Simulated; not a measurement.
B4SbN3 as one 8-atom ordering (P-4m2) on the zincblende lattice, relaxed with r2SCAN. It is tetragonal, P-4m2 (No. 115); conventional cell a = 2.622 Å, c = 10.212 Å, 8.78 Å³ an atom. N has 4 B at 1.56–1.59 Å; B has 4 N at 1.59 Å; N has 4 B at 1.59 Å; B has 2 N at 1.56 Å; Sb has 4 Sb at 2.62 Å.

```yaml
crystal:
  lattice:
    - [2.62207, 0.00000, 0.00000]
    - [0.00000, 2.62207, 0.00000]
    - [0.00000, 0.00000, 10.21238]
  atoms:
    - { symbol: N, position: [0.00000, 0.00000, 0.17534] }
    - { symbol: B, position: [0.00000, 0.50000, 0.08727] }
    - { symbol: N, position: [0.50000, 0.50000, 0.00000] }
    - { symbol: B, position: [0.50000, 0.00000, 0.91273] }
    - { symbol: N, position: [0.00000, 0.00000, 0.82466] }
    - { symbol: B, position: [0.00000, 0.50000, 0.74101] }
    - { symbol: Sb, position: [0.50000, 0.50000, 0.50000] }
    - { symbol: B, position: [0.50000, 0.00000, 0.25899] }
```

The questions ask for values computed with an electronic-structure code on this geometry. No magnetic order. The prototype was imposed, so other structures may be more stable.

Question: Is there a gap with PBE, and of what kind?

Answer: PBE gives no gap: the lowest nominally empty band dips 4.26 eV below the top of the last filled one (its bottom at M, the top at A–Z (0.80 of the way from A)), so the cell is a metal or semimetal at this level.

Question: Estimate the gap with PBE+SOC on 10×10×4.

Answer: PBE+SOC gives no gap: the lowest nominally empty band dips 4.26 eV below the top of the last filled one (its bottom at M, the top at A–Z (0.80 of the way from A)), so the cell is a metal or semimetal at this level.

Question: Estimate the gap with r2SCAN on 10×10×4.

Answer: r2SCAN gives no gap: the lowest nominally empty band dips 4.25 eV below the top of the last filled one (its bottom at M, the top at A–Z (0.80 of the way from A)), so the cell is a metal or semimetal at this level.

Only the levels marked +SOC include spin-orbit coupling.

Where an edge lies off the special points, it is a point of the mesh or the k point where a search put PBE's edge or least direct gap, reused for the other functionals, whose own edges may lie a little apart.

Timing: 5 timed runs behind this (inputs of 8 atoms) took 5.3 to 38 s of wall time each (median 14 s), on 4 threads of Arm Neoverse V2. For example: PBE band structure, 5.3 s; r2SCAN single point, 6.8 s; r2SCAN relaxation, 14 s; PBE relaxation, 38 s. Launch command: `dft run input.yaml --threads 4 --pin off --max-ram 6451MiB --backend cpu --events-out ev --progress --plain --runs-dir out`. Each time covers all that its run computed. The hosts were shared, and the program was a development build.
